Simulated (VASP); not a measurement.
# La2O3 in VASP: work function with PBE+D3(BJ)

Aim: the work function of La2O3 with PBE+D3(BJ).

All numbers are computed with VASP 6.6.1; they aren't measurements. Logs are shortened: lines on timing, memory, paths and dates and some standing lists are left out, and cuts for length are marked.

## Step 1: Starting point

The cell holds a slab with vacuum, 15 atoms: a = 3.917 Å, b = 3.917 Å, c = 30.519 Å, α = 90.00°, β = 90.00°, γ = 120.00°.

The cell was built by a generator and needn't be a form met in nature.

## Step 2: Work function, PBE+D3(BJ)

INCAR

```
PREC = Accurate
ENCUT = 520
EDIFF = 1E-6
ISMEAR = 0
SIGMA = 0.03
LREAL = F
LASPH = T
NELM = 60
ALGO = Normal
ISIF = 2
LWAVE = F
LCHARG = T
LDIPOL = T
IDIPOL = 3
DIPOL = 0.5 0.5 0.500
GGA = PE
IVDW = 12
LVHAR = T
LVACPOTAV = T
KPAR = 4
```

KPOINTS

```
Automatic mesh
0
Gamma
  8 8 1
```

POSCAR

```
La2O3                                   
1.0
    3.9170927900      0.0000000000      0.0000000000
   -1.9585463900      3.3923018800      0.0000000000
    0.0000000000      0.0000000000     30.5187400200
  O               La            
     9     6
Direct
     0.3333330000000032    0.6666669999999968    0.2296338991178436
     0.0000000000000000    1.0000000000000000    0.2999771946115021
     0.6666669999999968    0.3333330000000032    0.3707991109514736
     0.3333330000000032    0.6666669999999968    0.4291471353304414
     0.0000000000000000    0.0000000000000000    0.5000000000000000
     0.6666669999999968    0.3333330000000032    0.5708528646695586
     0.3333330000000032    0.6666669999999968    0.6292008890485262
     0.0000000000000000    0.0000000000000000    0.7000228053884979
     0.6666669999999968    0.3333330000000032    0.7703661008821566
     0.6666669999999968    0.3333330000000032    0.2500270657339655
     0.3333330000000032    0.6666669999999968    0.3490843121654386
     0.6666669999999968    0.3333330000000032    0.4508353673906633
     0.3333330000000032    0.6666669999999968    0.5491646326093367
     0.6666669999999968    0.3333330000000032    0.6509156878345683
     0.3333330000000032    0.6666669999999968    0.7499729342660345
```

Potentials or basis: VASP PAW PBE potentials, release 64 (O, La).

Launch:

```sh
cat potpaw_PBE.64/O/POTCAR potpaw_PBE.64/La/POTCAR > POTCAR
mpirun -np 4 vasp_std > vasp.out
```

OUTCAR:

```text
PREC = Accurate
   ENCUT = 520
   EDIFF = 1E-6
   ISMEAR = 0
   LREAL = F
   LASPH = T
   NELM = 60
   ISIF = 2
   GGA = PE
   IVDW = 12
 IVDW          = 12

 ion  position               nearest neighbor table
   1  0.333  0.667  0.230-  10 2.35  10 2.35  10 2.35
   2  0.000  0.000  0.300-  11 2.71  11 2.71  11 2.71  10 2.73  10 2.73  10 2.73
   3  0.667  0.333  0.371-  11 2.36  11 2.36  11 2.36  12 2.44
   4  0.333  0.667  0.429-  12 2.36  12 2.36  12 2.36  11 2.44
   5  0.000  0.000  0.500-  12 2.71  13 2.71  12 2.71  13 2.71  12 2.71  13 2.71
   6  0.667  0.333  0.571-  13 2.36  13 2.36  13 2.36  14 2.44
   7  0.333  0.667  0.629-  14 2.36  14 2.36  14 2.36  13 2.44
   8  0.000  0.000  0.700-  14 2.71  14 2.71  14 2.71  15 2.73  15 2.73  15 2.73
   9  0.667  0.333  0.770-  15 2.35  15 2.35  15 2.35
  10  0.667  0.333  0.250-   1 2.35   1 2.35   1 2.35   2 2.73   2 2.73   2 2.73
  11  0.333  0.667  0.349-   3 2.36   3 2.36   3 2.36   4 2.44   2 2.71   2 2.71   2 2.71
  12  0.667  0.333  0.451-   4 2.36   4 2.36   4 2.36   3 2.44   5 2.71   5 2.71   5 2.71
  13  0.333  0.667  0.549-   6 2.36   6 2.36   6 2.36   7 2.44   5 2.71   5 2.71   5 2.71
  14  0.667  0.333  0.651-   7 2.36   7 2.36   7 2.36   6 2.44   8 2.71   8 2.71   8 2.71
  15  0.333  0.667  0.750-   9 2.35   9 2.35   9 2.35   8 2.73   8 2.73   8 2.73

  LATTYP: Found a hexagonal cell.
 ALAT       =     3.9170927900
 C/A-ratio  =     7.7911710690

  Lattice vectors:

 A1 = (   3.9170927900,   0.0000000000,   0.0000000000)
 A2 = (  -1.9585463900,   3.3923018800,   0.0000000000)
 A3 = (   0.0000000000,   0.0000000000,  30.5187400200)

Analysis of symmetry for initial positions (statically):
=====================================================================
 Subroutine PRICEL returns:
 Original cell was already a primitive cell.

 Routine SETGRP: Setting up the symmetry group for a
 hexagonal supercell.

 Subroutine GETGRP returns: Found 12 space group operations
 (whereof 12 operations were pure point group operations)
 out of a pool of 24 trial point group operations.

The static configuration has the point symmetry D_3d.

Analysis of symmetry for dynamics (positions and initial velocities):
=====================================================================
 Subroutine PRICEL returns:
 Original cell was already a primitive cell.

 Routine SETGRP: Setting up the symmetry group for a
 hexagonal supercell.

 Subroutine GETGRP returns: Found 12 space group operations
 (whereof 12 operations were pure point group operations)
 out of a pool of 24 trial point group operations.

The dynamic configuration has the point symmetry D_3d.

 Subroutine INISYM returns: Found 12 space group operations
 (whereof 12 operations are pure point group operations),
 and found     1 'primitive' translations

----------------------------------------------------------------------------------------

                                     Primitive cell

  volume of cell :     405.5318

  direct lattice vectors                    reciprocal lattice vectors
     3.917092790  0.000000000  0.000000000     0.255291374  0.147392542  0.000000000
    -1.958546390  3.392301880  0.000000000     0.000000000  0.294785086  0.000000000
     0.000000000  0.000000000 30.518740020     0.000000000  0.000000000  0.032766752

  length of vectors
     3.917092790  3.917092800 30.518740020     0.294785086  0.294785086  0.032766752

  position of ions in fractional coordinates (direct lattice)
     0.333333000  0.666667000  0.229633899
     0.000000000  0.000000000  0.299977195
     0.666667000  0.333333000  0.370799111
     0.333333000  0.666667000  0.429147135
     0.000000000  0.000000000  0.500000000
     0.666667000  0.333333000  0.570852865
     0.333333000  0.666667000  0.629200889
     0.000000000  0.000000000  0.700022805
     0.666667000  0.333333000  0.770366101
     0.666667000  0.333333000  0.250027066
     0.333333000  0.666667000  0.349084312
     0.666667000  0.333333000  0.450835367
     0.333333000  0.666667000  0.549164633
     0.666667000  0.333333000  0.650915688
     0.333333000  0.666667000  0.749972934

  ion indices of the primitive-cell ions
   primitive index   ion index
                 1           1
                 2           2
                 3           3
                 4           4
                 5           5
                 6           6
                 7           7
                 8           8
                 9           9
                10          10
                11          11
                12          12
                13          13
                14          14
                15          15

----------------------------------------------------------------------------------------

 KPOINTS: Automatic mesh

Automatic generation of k-mesh.
 Grid dimensions read from file:
 generate k-points for:    8    8    1

 Generating k-lattice:

  Cartesian coordinates                     Fractional coordinates (reciprocal lattice)
     0.031911422  0.018424068  0.000000000     0.125000000  0.000000000  0.000000000
     0.000000000  0.036848136  0.000000000     0.000000000  0.125000000  0.000000000
     0.000000000  0.000000000  0.032766752     0.000000000  0.000000000  1.000000000

  Length of vectors
     0.036848136  0.036848136  0.032766752

  Shift w.r.t. Gamma in fractional coordinates (k-lattice)
     0.000000000  0.000000000  0.000000000

 Subroutine IBZKPT returns following result:
 ===========================================

 Found     10 irreducible k-points:

 Following reciprocal coordinates:
            Coordinates               Weight
  0.000000  0.000000  0.000000      1.000000
  0.125000 -0.000000  0.000000      6.000000
  0.250000 -0.000000  0.000000      6.000000
  0.375000  0.000000  0.000000      6.000000
  0.500000 -0.000000  0.000000      3.000000
  0.125000  0.125000  0.000000      6.000000
  0.250000  0.125000  0.000000     12.000000
  0.375000  0.125000  0.000000     12.000000
  0.250000  0.250000  0.000000      6.000000
  0.375000  0.250000  0.000000      6.000000
   k-points           NKPTS =     10   k-points in BZ     NKDIM =     10   number of bands    NBANDS=     72
   number of dos      NEDOS =    301   number of ions     NIONS =     15
   total plane-waves  NPLWV = 216000
   dimension x,y,z NGX =    30 NGY =   30 NGZ =  240
   dimension x,y,z NGXF=    60 NGYF=   60 NGZF=  480
   ions per type =               9   6
   NGX,Y,Z   is equivalent  to a cutoff of  12.73, 12.73, 13.07 a.u.
   NGXF,Y,Z  is equivalent  to a cutoff of  25.46, 25.46, 26.15 a.u.
 SYSTEM =  unknown system
   PREC   = accura    normal or accurate (medium, high low for compatibility)
   ISTART =      0    job   : 0-new  1-cont  2-samecut
   ICHARG =      2    charge: 1-file 2-atom 10-const
   ISPIN  =      1    spin polarized calculation?
   LNONCOLLINEAR =      F non collinear calculations
   LSORBIT =      F    spin-orbit coupling
   LASPH  =      T    aspherical Exc in radial PAW
   ENCUT  =  520.0 eV  38.22 Ry    6.18 a.u.   7.28  7.28 56.74*2*pi/ulx,y,z
   NELM   =     60;   NELMIN=  2; NELMDL= -5     # of ELM steps
   EDIFF  = 0.1E-05   stopping-criterion for ELM
   LREAL  =      F    real-space projection
[... 7 lines left out ...]
   TEBEG  =    0.0;   TEEND  =   0.0 temperature during run
   PSTRESS=    0.0 pullay stress
   NELECT =     120.0000    total number of electrons
   NUPDOWN=      -1.0000    fix difference up-down
   EMIN   =  10.00;   EMAX   =-10.00  energy-range for DOS
   EFERMI =   0.00;   METHOD = LEGACY
   ISMEAR =     0;   SIGMA  =   0.03  broadening in eV -4-tet -1-fermi 0-gaus
   EFERMI_NEDOS =   21; number of points for ismear=-14 and -15
   IALGO  =     38    algorithm
   IMIX   =      4    mixing-type and parameters
     AMIX     =   0.40;   BMIX     =  1.00
     AMIX_MAG =   1.60;   BMIX_MAG =  1.00
  volume/ion in A,a.u.               =      27.04       182.44
  Fermi-wavevector in a.u.,A,eV,Ry     =   1.090922  2.061543 16.192433  1.190110
  Thomas-Fermi vector in A             =   2.227156
   LORBIT       =      0    0 simple, 1 ext, 2 COOP (PROOUT), +10 PAW based schemes
   GGA     = PE    functional components
   LHFCALC =     F    Hartree Fock is set to
   AEXX    =    0.0000 exact exchange contribution
   IVDW    =    12    specifies the selected vdW correction
   LEPSILON=     F    determine dielectric tensor
   LRPA    =     F    only Hartree local field effects (RPA)
 non-spin polarized calculation
 Gauss-broadening in eV      SIGMA  =   0.03
  energy-cutoff  :      520.00
  volume of cell :      405.53
 maximum number of plane-waves:     10979
 NGX is ok and might be reduce to    30
   NGX = 15   NGY = 15   NGZ =113

 number of electron     119.9999974 magnetization

 dipolmoment           0.000000      0.000000     -0.000000 electrons x Angstroem

 Free energy of the ion-electron system (eV)
  ---------------------------------------------------
  ext. energy  EPLUGINS =         0.00000000
  ---------------------------------------------------
  free energy    TOTEN  =      -124.42798509 eV

  energy without entropy =     -124.42798509  energy(sigma->0) =     -124.42798509

 E-fermi :   1.6408     XC(G=0):  -6.7615

 val. band max:        1.4080712904   @ k =   0.2500   0.2500   0.0000
 cond. band min:       5.3940169010   @ k =   0.5000  -0.0000   0.0000
 fundamental gap:      3.9859456106
 Fermi energy:         1.6408344289

 k-point     1 :       0.0000    0.0000    0.0000
  band No.  band energies     occupation
      1     -28.5054      2.00000
      2     -28.5052      2.00000
      3     -28.3161      2.00000
      4     -28.2580      2.00000
      5     -28.1674      2.00000
      6     -28.1127      2.00000
[... 64 lines left out ...]
     71       6.1618      0.00000
     72       6.2688      0.00000

 k-point     2 :       0.1250   -0.0000    0.0000
  band No.  band energies     occupation
      1     -28.4849      2.00000
      2     -28.4847      2.00000
      3     -28.2903      2.00000
      4     -28.2362      2.00000
      5     -28.1509      2.00000
      6     -28.0998      2.00000
[... 64 lines left out ...]
     71       6.2734      0.00000
     72       6.4134      0.00000

 k-point     3 :       0.2500   -0.0000    0.0000
  band No.  band energies     occupation
      1     -28.4349      2.00000
      2     -28.4349      2.00000
      3     -28.2244      2.00000
      4     -28.1817      2.00000
      5     -28.1120      2.00000
      6     -28.0708      2.00000
[... 514 lines left out ...]
     71       6.4915      0.00000
     72       6.5121      0.00000

 k-point    10 :       0.3750    0.2500    0.0000
  band No.  band energies     occupation
      1     -28.3480      2.00000
      2     -28.3480      2.00000
      3     -28.0785      2.00000
      4     -28.0715      2.00000
      5     -28.0580      2.00000
      6     -28.0504      2.00000
[... 64 lines left out ...]
     71       6.3946      0.00000
     72       6.4355      0.00000

------------------------ aborting loop because EDIFF is reached ----------------------------------------

 Edisp (eV)   -3.35294

 E8    (eV) :    -1.6499

  FORCE on cell =-STRESS in cart. coord.  units (eV):
  Direction    XX          YY          ZZ          XY          YZ          ZX
  --------------------------------------------------------------------------------------
  -------------------------------------------------------------------------------------
  Total      -4.66244    -4.66244    -0.09480    -0.00000     0.00000    -0.00000
  in kB     -18.42041   -18.42041    -0.37452    -0.00000     0.00000    -0.00000
  external pressure =      -12.41 kB  Pullay stress =        0.00 kB

 VOLUME and BASIS-vectors are now :
 -----------------------------------------------------------------------------
  energy-cutoff  :      520.00
  volume of cell :      405.53
      direct lattice vectors                 reciprocal lattice vectors
     3.917092790  0.000000000  0.000000000     0.255291374  0.147392542  0.000000000
    -1.958546390  3.392301880  0.000000000     0.000000000  0.294785086  0.000000000
     0.000000000  0.000000000 30.518740020     0.000000000  0.000000000  0.032766752

 POSITION                                       TOTAL-FORCE (eV/Angst)
 -----------------------------------------------------------------------------------
     -0.00000      2.26154      7.00814        -0.000000      0.000000     -0.009391
      0.00000      0.00000      9.15493        -0.000000      0.000000     -0.001163
      1.95855      1.13077     11.31632         0.000000     -0.000000      0.000146
     -0.00000      2.26154     13.09703        -0.000000     -0.000000      0.006794
      0.00000      0.00000     15.25937        -0.000000      0.000000      0.000000
      1.95855      1.13077     17.42171        -0.000000      0.000000     -0.006794
     -0.00000      2.26154     19.20242         0.000000      0.000000     -0.000146
      0.00000      0.00000     21.36381        -0.000000     -0.000000      0.001163
      1.95855      1.13077     23.51060        -0.000000      0.000000      0.009391
      1.95855      1.13077      7.63051        -0.000000     -0.000000      0.004411
     -0.00000      2.26154     10.65361        -0.000000      0.000000     -0.009755
      1.95855      1.13077     13.75893        -0.000000      0.000000     -0.003919
     -0.00000      2.26154     16.75981         0.000000     -0.000000      0.003919
      1.95855      1.13077     19.86513         0.000000     -0.000000      0.009755
     -0.00000      2.26154     22.88823         0.000000      0.000000     -0.004411
 -----------------------------------------------------------------------------------
    total drift:                                0.000000      0.000000     -0.000000

  FREE ENERGIE OF THE ION-ELECTRON SYSTEM (eV)
  ---------------------------------------------------
  free  energy   TOTEN  =      -127.7809278372 eV

  energy  without entropy=     -127.7809278372  energy(sigma->0) =     -127.78092784

 vacuum level on the upper side and lower side of the slab         6.970         6.970
```

Run time: 7.3 min. Hardware: 4 MPI ranks of Intel Xeon Platinum 8488C (Sapphire Rapids), shared host; peak memory 0.6 GiB.

Results:

| Quantity | Value |
| --- | --- |
| Free energy | -127.7809 eV |
| Largest force | 0.010 eV/Å |
| Band gap on the k mesh | 3.99 eV, indirect (least direct gap 4.03 eV) |
| Dispersion energy per atom | -0.224 eV |
| Ionisation potential of the upper face | 5.56 eV |

Forces on the atoms (eV/Å):
```
O    0.000  0.000 -0.009
O    0.000  0.000 -0.001
O    0.000  0.000  0.000
O    0.000  0.000  0.007
O    0.000  0.000  0.000
O    0.000  0.000 -0.007
O    0.000  0.000  0.000
O    0.000  0.000  0.001
O    0.000  0.000  0.009
La   0.000  0.000  0.004
La   0.000  0.000 -0.010
La   0.000  0.000 -0.004
La   0.000  0.000  0.004
La   0.000  0.000  0.010
La   0.000  0.000 -0.004
```

Levels at points of the mesh, in eV from the valence-band top:
```tsv
k point	band 58	band 59	band 60	band 61	band 62	band 63
(0.00, 0.00, 0.00)	-0.23	-0.23	-0.20	4.17	4.20	4.43
(0.50, 0.00, 0.00)	-0.25	-0.23	-0.04	3.99	4.15	4.36
```

Caveat: spin-orbit coupling is left out, which moves the levels of the heavy elements.
